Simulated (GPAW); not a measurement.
# ZrO (Cmmm) in GPAW: convergence with k mesh

Aim: find how far k mesh must go before the results for ZrO settle, at PBE. This setting moves, with any that are tied to it; all else stays.

Program: GPAW 26.7.0. These are calculated values, not measurements. Logs are shortened: lines on timing, memory, paths and dates and some standing lists are left out, and cuts for length are marked. The log counts tension as positive stress, the text compression.

### Step 1. The crystal as given

Symmetry: Cmmm, No. 65, orthorhombic system. The conventional cell has a = 3.653 Å, b = 5.838 Å, c = 2.620 Å, α = 90.00°, β = 90.00°, γ = 90.00°. Zr (site symmetry mmm) is surrounded by 2 O at 1.83 Å. O (site symmetry mmm) is surrounded by 2 Zr at 1.83 Å.

The cell was built by a generator and needn't be a form met in nature.

### Step 2. With k mesh 2 × 2 × 2

File run.py:

```python
from ase.dft.bandgap import bandgap
from ase.io import read, write
from ase.units import GPa
from gpaw import GPAW, PW

atoms = read('POSCAR')

calc = GPAW(mode=PW(800),
            xc='PBE',
            kpts={'size': (2, 2, 2), 'gamma': True},
            occupations={'name': 'fermi-dirac', 'width': 0.05},
            nbands=19,
            convergence={'density': 1e-05, 'energy': 1e-05},
            maxiter=100,
            txt='gpaw.txt')
atoms.calc = calc
energy = atoms.get_potential_energy()
forces = atoms.get_forces()
stress = atoms.get_stress()
calc.write('gs.gpw')
write('result.traj', atoms)
print(f'Energy: {energy:.6f} eV')
print('Forces (eV/A):')
print(forces.round(4))
print('Stress (GPa):', (stress / GPa).round(3))
print('Fermi level:', round(calc.get_fermi_level(), 4), 'eV')
print(f'Gap: {bandgap(calc)[0]:.4f} eV, direct: {bandgap(calc, direct=True)[0]:.4f} eV')
```

File POSCAR:

```
ZrO
1.0
    1.8266398600     -2.9188492700      0.0000000000
    1.8266398600      2.9188492700      0.0000000000
    0.0000000000      0.0000000000      2.6199383700
Zr O
1 1
Direct
    0.0000000000      0.0000000000      0.0000000000
    0.5000000000      0.5000000000      0.0000000000
```

Potentials or basis: GPAW PAW data sets (gpaw-data 1.2.1), pw.

Started as:

```sh
> OMP_NUM_THREADS=1 python run.py
```

It took 4.7 s on 1 thread of Arm Neoverse V2, shared host; peak memory 0.14 GiB.

Results:

```yaml
Free_energy: -14.8307 eV
Pressure: 63.0 GPa
Band_gap_on_the_k_mesh: none (metal or under the smearing width)
```

### Step 3. With k mesh 3 × 3 × 3

Changes to run.py since step 2:

```diff
@@ -9,3 +9,3 @@
             xc='PBE',
-            kpts={'size': (2, 2, 2), 'gamma': True},
+            kpts={'size': (3, 3, 3), 'gamma': True},
             occupations={'name': 'fermi-dirac', 'width': 0.05},
```

POSCAR is that of step 2.

Potentials or basis: GPAW PAW data sets (gpaw-data 1.2.1), pw.

Started as:

```sh
> OMP_NUM_THREADS=1 python run.py
```

Run time: 5.5 s. Hardware: 1 thread of Arm Neoverse V2, shared host; peak memory 0.14 GiB.

Results:

```
Free energy            : -14.2886 eV
Pressure               : 57.7 GPa
Band gap on the k mesh : none (metal or under the smearing width)
```

### Step 4. With k mesh 4 × 4 × 4

Changes to run.py since step 3:

```diff
@@ -9,3 +9,3 @@
             xc='PBE',
-            kpts={'size': (3, 3, 3), 'gamma': True},
+            kpts={'size': (4, 4, 4), 'gamma': True},
             occupations={'name': 'fermi-dirac', 'width': 0.05},
```

POSCAR is that of step 3.

Started as:

```sh
> OMP_NUM_THREADS=1 python run.py
```

It took 11 s on 1 thread of Arm Neoverse V2, shared host; peak memory 0.15 GiB.

What came out:

```yaml
Free_energy: -14.0376 eV
Pressure: 56.9 GPa
Band_gap_on_the_k_mesh: none (metal or under the smearing width)
```

### Step 5. With k mesh 5 × 5 × 5

Changes to run.py since step 4:

```diff
@@ -9,3 +9,3 @@
             xc='PBE',
-            kpts={'size': (4, 4, 4), 'gamma': True},
+            kpts={'size': (5, 5, 5), 'gamma': True},
             occupations={'name': 'fermi-dirac', 'width': 0.05},
```

POSCAR is that of step 4.

Started as:

```sh
> OMP_NUM_THREADS=1 python run.py
```

It took 14 s on 1 thread of Arm Neoverse V2, shared host; peak memory 0.15 GiB.

It converged, with:

| Quantity | Value |
| --- | --- |
| Free energy | -13.9374 eV |
| Pressure | 59.3 GPa |
| Band gap on the k mesh | none (metal or under the smearing width) |

### Step 6. With k mesh 6 × 6 × 6

Changes to run.py since step 5:

```diff
@@ -9,3 +9,3 @@
             xc='PBE',
-            kpts={'size': (5, 5, 5), 'gamma': True},
+            kpts={'size': (6, 6, 6), 'gamma': True},
             occupations={'name': 'fermi-dirac', 'width': 0.05},
```

POSCAR is that of step 5.

Potentials or basis: GPAW PAW data sets (gpaw-data 1.2.1), pw.

Started as:

```sh
> OMP_NUM_THREADS=1 python run.py
```

Run time: 23 s. Hardware: 1 thread of Arm Neoverse V2, shared host; peak memory 0.17 GiB.

It converged, with:

| Quantity | Value |
| --- | --- |
| Free energy | -13.9594 eV |
| Pressure | 63.6 GPa |
| Band gap on the k mesh | none (metal or under the smearing width) |

### Step 7. With k mesh 7 × 7 × 8

Changes to run.py since step 6:

```diff
@@ -9,3 +9,3 @@
             xc='PBE',
-            kpts={'size': (6, 6, 6), 'gamma': True},
+            kpts={'size': (7, 7, 8), 'gamma': True},
             occupations={'name': 'fermi-dirac', 'width': 0.05},
```

POSCAR is that of step 6.

Started as:

```sh
> OMP_NUM_THREADS=1 python run.py
```

Run time: 36 s. Hardware: 1 thread of Arm Neoverse V2, shared host; peak memory 0.19 GiB.

It converged, with:

- Free energy: -14.1004 eV
- Pressure: 60.9 GPa
- Band gap on the k mesh: none (metal or under the smearing width)

### Step 8. With k mesh 8 × 8 × 9

Changes to run.py since step 7:

```diff
@@ -9,3 +9,3 @@
             xc='PBE',
-            kpts={'size': (7, 7, 8), 'gamma': True},
+            kpts={'size': (8, 8, 9), 'gamma': True},
             occupations={'name': 'fermi-dirac', 'width': 0.05},
```

POSCAR is that of step 7.

Started as:

```sh
> OMP_NUM_THREADS=1 python run.py
```

Wall time 48 s (1 thread of Arm Neoverse V2, shared host); peak memory 0.21 GiB.

Results (log left out):

```
Free energy            : -14.0889 eV
Pressure               : 59.8 GPa
Band gap on the k mesh : none (metal or under the smearing width)
```

### Step 9. With k mesh 9 × 9 × 11

Changes to run.py since step 8:

```diff
@@ -9,3 +9,3 @@
             xc='PBE',
-            kpts={'size': (8, 8, 9), 'gamma': True},
+            kpts={'size': (9, 9, 11), 'gamma': True},
             occupations={'name': 'fermi-dirac', 'width': 0.05},
```

POSCAR is that of step 8.

Potentials or basis: GPAW PAW data sets (gpaw-data 1.2.1), pw.

Started as:

```sh
> OMP_NUM_THREADS=1 python run.py
```

Wall time 66 s (1 thread of Arm Neoverse V2, shared host); peak memory 0.24 GiB.

It converged, with:

```yaml
Free_energy: -14.0432 eV
Pressure: 60.3 GPa
Band_gap_on_the_k_mesh: none (metal or under the smearing width)
```

### Step 10. With k mesh 11 × 11 × 13

Changes to run.py since step 9:

```diff
@@ -9,3 +9,3 @@
             xc='PBE',
-            kpts={'size': (9, 9, 11), 'gamma': True},
+            kpts={'size': (11, 11, 13), 'gamma': True},
             occupations={'name': 'fermi-dirac', 'width': 0.05},
```

POSCAR is that of step 9.

Potentials or basis: GPAW PAW data sets (gpaw-data 1.2.1), pw.

Started as:

```sh
> OMP_NUM_THREADS=1 python run.py
```

gpaw.txt:

```text
__  _  _
 | _ |_)|_||  |
 |__||  | ||/\| - 26.7.0

Input parameters:
  mode=PW(ecut=800.0),
  convergence={'density': 1e-05, 'energy': 1e-05},
  kpts=MonkhorstPack(size=(11, 11, 13), gamma=True),
  maxiter=100,
  nbands=19,
  occupations=Occupations(name='fermi-dirac', width=0.05),
  xc=XC(name='PBE')

Diagonalizing LCAO Hamiltonian
Converting LCAO to pw mode

       Zr  O

Atoms  # Å, Bohr magnetons
|   | symbol |        x |        y |        z |    initial magnetic moments |
|---|--------|----------|----------|----------|-----------------------------|
| 0 |     Zr | 0.000000 | 0.000000 | 0.000000 | ( 0.0000,  0.0000,  0.0000) |
| 1 |      O | 1.826640 | 0.000000 | 0.000000 | ( 0.0000,  0.0000,  0.0000) |

Unit cell  # Å
| periodic |        x |         y |        z |  lengths |     angles |
|----------|----------|-----------|----------|----------|------------|
|      yes | 1.826640 | -2.918849 | 0.000000 | 3.443297 |  90.000000 |
|      yes | 1.826640 |  2.918849 | 0.000000 | 3.443297 |  90.000000 |
|      yes | 0.000000 |  0.000000 | 2.619938 | 2.619938 | 115.922658 |

Number of symmetries: 8
Symmetry operations  # r_c * U_cc + t_c -> r_c
|   | kind |            matrix            |
|---|------|------------------------------|
| 0 |  E   |  1, 0, 0,  0, 1, 0,  0, 0, 1 |
| 1 |  σ   |  1, 0, 0,  0, 1, 0,  0, 0,-1 |
| 2 |  σ   |  0, 1, 0,  1, 0, 0,  0, 0, 1 |
| 3 |  C2  |  0, 1, 0,  1, 0, 0,  0, 0,-1 |
| 4 |  σ   |  0,-1, 0, -1, 0, 0,  0, 0, 1 |
| 5 |  C2  |  0,-1, 0, -1, 0, 0,  0, 0,-1 |
| 6 |  C2  | -1, 0, 0,  0,-1, 0,  0, 0, 1 |
| 7 |  i   | -1, 0, 0,  0,-1, 0,  0, 0,-1 |

BZ-sampling:
  Number of BZ points: 1573
  Number of IBZ points: 252

  Monkhorst-Pack size: [11, 11, 13]
  Monkhorst-Pack shift: [0, 0, 0]

K-points  # in reciprocal-cell coordinates
|     |                                coordinates |     weight |
|-----|--------------------------------------------|------------|
|   0 | (  0.00000000,   0.00000000,   0.00000000) | 0.00063573 |
|   1 | (  0.00000000,   0.00000000,   0.07692308) | 0.00127146 |
|   2 | (  0.00000000,   0.00000000,   0.15384615) | 0.00127146 |
|   3 | (  0.00000000,   0.00000000,   0.23076923) | 0.00127146 |
|   4 | (  0.00000000,   0.00000000,   0.30769231) | 0.00127146 |
|   5 | (  0.00000000,   0.00000000,   0.38461538) | 0.00127146 |
|   6 | (  0.00000000,   0.00000000,   0.46153846) | 0.00127146 |
|   7 | (  0.09090909,  -0.09090909,   0.00000000) | 0.00127146 |
|   8 | (  0.09090909,  -0.09090909,   0.07692308) | 0.00254291 |
|   9 | (  0.09090909,  -0.09090909,   0.15384615) | 0.00254291 |
| ... |                                            |            |
| 251 | (  0.45454545,   0.45454545,   0.46153846) | 0.00254291 |

Plane wave coefficients: 1458
Cutoff: 800.0 eV

Spin-components: 1 (collinear spins)
Bands:           19
Projectors:      11
Spin-degeneracy: 2
Datatype:        complex128

Parallelization:
  kpt:    1
  domain: 1
  band:   1

Density:
  Valence electrons: 18.0
  Components: 1
  Grid points: [24 24 18]
  Charge: 0.0  # |e|

Potential:
  Grid points: [24 24 18]

species:
  Zr:
    name:    Zirconium
    Z:       40.0
    valence: 12
    core:    28
    charge:  0.0  # [|e|]
    compensation charges:
      type: gauss
      rc: 0.40  # [Å]
      lmax: 2
    cutoffs:
      filter: 2.39  # [Å]
      core: 1.59  # [Å]
    projectors
    | kind |    occ | energy [eV] | rcut [Å] |
    |------|--------|-------------|----------|
    |   4s |  2.000 |     -54.478 |    1.323 |
    |   5s |  2.000 |      -4.438 |    1.323 |
    |   4p |  6.000 |     -32.467 |    1.334 |
    |   5p |  0.000 |      -1.470 |    1.334 |
    |   4d |  2.000 |      -3.600 |    1.244 |
    |    d |        |      23.611 |    1.244 |

    Using partial waves for Zr as LCAO basis

  O:
    name:    Oxygen
    Z:       8.0
    valence: 6
    core:    2
    charge:  0.0  # [|e|]
    compensation charges:
      type: gauss
      rc: 0.21  # [Å]
      lmax: 2
    cutoffs:
      filter: 1.17  # [Å]
      core: 0.83  # [Å]
    projectors
    | kind |    occ | energy [eV] | rcut [Å] |
    |------|--------|-------------|----------|
    |   2s |  2.000 |     -23.961 |    0.688 |
    |   2p |  4.000 |      -9.029 |    0.598 |
    |    s |        |       3.251 |    0.688 |
    |    p |        |      18.182 |    0.598 |
    |    d |        |       0.000 |    0.619 |

    Using partial waves for O as LCAO basis

Reference energy: -99934.423536  # eV

eigensolver:
  PPCG
  Converge bands: occupied
  niter=2

density mixing:
  MSR1-Mixer
  Pratt-step length: 0.05
  Maximum mixing coefficient: 0.75
  Old densities: 10
  SVD Regularization: 0.005
  Good broyden scale: 1.0
  Trust region scale: 1.0
  Backstep threshold: 4.0
  History deletion threshold: 6.0
  Fourier metric: weight=20.0, sigma=0.015

occupation numbers:
  Fermi-Dirac:
    width: 0.0500  # eV

poisson solver:
  ecut: 6400.0  # eV

xc functional:
  name: PBE with 2 nearest neighbor stencil

convergence criteria:
- Maximum integral of absolute [dens]ity change: 1e-05 electrons / valence electron
- Maximum [total energy] change in last 3 cyles: 1e-05 eV / valence electron
- Maximum integral of absolute [eigenst]ate change: 4e-08 eV^2 / valence electron
maximum number of iterations: 100

SCF iterations
|iter     | |      energy | eigst |  dens |
|---------|-|-------------|-------|-------|
|iter:   1| |  -16.145867 | +0.34 |       |
|iter:   2| |  -15.557550 | -1.49 | -0.92 |
|iter:   3| |  -14.099759 | -0.58 | -0.98 |
|iter:   4| |  -14.068487 | -2.22 | -1.52 |
|iter:   5| |  -14.063365 | -2.74 | -1.78 |
|iter:   6| |  -14.063629 | -4.04 | -2.38 |
|iter:   7| |  -14.063662 | -4.87 | -2.98 |
|iter:   8| |  -14.063655c| -6.33 | -3.74 |
|iter:   9| |  -14.063655c| -7.79c| -4.36 |
|iter:  10| |  -14.063655c| -8.28c| -5.01c|

Converged in 10 steps
Energy contributions relative to reference atoms: (reference = -99934.423536)

Energy contributions:
  Kinetic:          48.983605
  Coulomb:         -42.725060
  Zero:              0.372042
  External:          0.000000
  Xc:              -20.689286
  Entropy:          -0.009912
  Spinorbit:         0.000000
  ----------------------------
  Free energy:     -14.068611
  Extrapolated:    -14.063655

dipole moment: (-13.280053, 0.000000, -16.864674)  # |e|*Ang

Fermi level: 9.947
Eigenvalues  # (at kpt = [0.000, 0.000, 0.000])
| band index |      eig [eV] | occ [0-2] |
|------------|---------------|-----------|
|          0 |       -38.828 |     2.000 |
|        ... |               |           |
|          3 |       -15.461 |     2.000 |
|          4 |       -10.413 |     2.000 |
|          5 |         5.041 |     2.000 |
|          6 |         6.374 |     2.000 |
|          7 |         7.210 |     2.000 |
|          8 |         7.892 |     2.000 |
[... 8 lines left out ...]
|         17 |        26.964 |     0.000 |
|         18 |        28.338 |     0.000 |

No gap
No difference between direct/indirect transitions

Forces  # eV/Ang
|        x |       y |       z |
|----------|---------|---------|
|  0.00000 | 0.00000 | 0.00000 |  # Zr   0
| -0.00000 | 0.00000 | 0.00000 |  # O    1

Stress tensor  # eV/Ang^3
|         x |         y |         z |
|-----------|-----------|-----------|
| -0.869508 | -0.000000 |  0.000000 |
| -0.000000 |  0.013504 |  0.000000 |
|  0.000000 |  0.000000 | -0.295203 |

# Writing to gs.gpw (mode='')
```

It took 1.9 min on 1 thread of Arm Neoverse V2, shared host; peak memory 0.32 GiB.

What came out:

| Property | Result |
| --- | --- |
| Free energy | -14.0686 eV |
| Pressure | 61.5 GPa |
| Band gap on the k mesh | none (metal or under the smearing width) |

### Step 11. Summary

```tsv
k mesh	energy less the tightest run, at zero smearing (meV/atom)	pressure (GPa)	SCF cycles	CPU time (s)	peak memory (GiB)
2 × 2 × 2	-377.43	62.98	11	4.7	0.14
3 × 3 × 3	-105.38	57.69	11	5.5	0.14
4 × 4 × 4	17.14	56.88	10	11	0.15
5 × 5 × 5	66.20	59.34	10	14	0.15
6 × 6 × 6	57.25	63.62	10	23	0.17
7 × 7 × 8	-16.38	60.87	10	36	0.19
8 × 8 × 9	-10.12	59.78	10	48	0.21
9 × 9 × 11	13.76	60.33	10	66	0.24
11 × 11 × 13	0.00	61.48	10	110	0.32
```

Not settled before the last step: the energy (to 1 meV/atom), the pressure (to 0.1 GPa). Meshes of other sizes hit other points, so gaps and Fermi surfaces needn't settle smoothly. The tightest run that finished is the yardstick and may itself not be fully converged.

Caveats: the pressure on the cell as given is tens of GPa.
